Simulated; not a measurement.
Elements on the sites of an ideal zinc blende lattice, at a guessed lattice constant:

```xyz
20
Lattice="2.8475 2.8475 5.6950 -2.8475 -2.8475 5.6950 8.5425 -5.6950 2.8475" Properties=species:S:1:pos:R:3 pbc="T T T"
Cu    5.6950   -5.6950    5.6950
Cu    0.0000    0.0000    0.0000
Cu    2.8475    0.0000    2.8475
Cu    5.6950    0.0000    5.6950
Cu    5.6950   -2.8475    8.5425
Zn    8.5425   -2.8475    5.6950
Zn    0.0000    0.0000    5.6950
Ga    2.8475    0.0000    8.5425
Ge    5.6950   -2.8475    2.8475
Ge    2.8475   -2.8475    5.6950
Se    4.2712   -4.2712    9.9662
Se    7.1187   -4.2712    7.1187
Se    7.1187   -4.2712   12.8137
Se   -1.4237   -1.4237    7.1187
Se    1.4237   -1.4237    9.9662
Se    4.2712   -1.4237    7.1187
Se    1.4237   -4.2712    7.1187
Se    4.2712   -4.2712    4.2712
Se    1.4237    1.4237    7.1187
Se    1.4237   -1.4237    4.2712
```

Cell and atoms were relaxed without symmetry on coarser meshes and computed once more. Level of theory: DFT PBE, scalar-relativistic, plane waves, PAW.

Settings: cutoff 420 eV, Γ-centred mesh 5×5×4 on the computed 20-atom cell, Gaussian smearing of 0.10 eV; no spin polarisation.

The relaxation ran on 2×2×2 (shifted) and then 4×3×2 k points with a smearing of 0.1 eV, from sites shaken by 0.02 Å.

**Question.** What does the relaxation give?

**Answer.** A volume of 22.79 Å³/atom and no gap on the mesh. It lies 0.35 eV/atom below the elements' standard states (static lattices, no corrections for gases). The atoms leave their sites by 0.09 Å (root mean square) and 0.17 Å at most, and the cell stretches by up to 0.4 % at fixed volume.

```
CELL_PARAMETERS angstrom
2.81943 2.82059 5.66083
-2.85091 -2.84942 5.69159
8.49180 -5.67132 2.82871
ATOMIC_POSITIONS crystal
Cu 0.10851 0.49948 0.79913
Cu 0.00659 0.99406 0.99878
Cu 0.40607 0.98969 0.20436
Cu 0.78837 0.99507 0.40033
Cu 0.69329 0.50070 0.59987
Zn 0.58421 0.01297 0.81120
Zn 0.51236 0.51274 0.99086
Ga 0.88785 0.51787 0.19053
Ge 0.20262 0.98938 0.60822
Ge 0.30327 0.49768 0.39883
Se 0.57880 0.87168 0.60175
Se 0.47875 0.38043 0.79776
Se 0.97501 0.86819 0.80509
Se 0.36996 0.88062 0.00896
Se 0.77855 0.88293 0.19765
Se 0.68383 0.36713 0.39899
Se 0.16200 0.88495 0.40060
Se 0.06420 0.37966 0.60437
Se 0.88942 0.36572 0.99412
Se 0.27555 0.36321 0.19945
```

Cost: 2 runs of about 19 core-minutes in all (earlier runs that led there not counted), on Arm Neoverse V2 (shared hosts).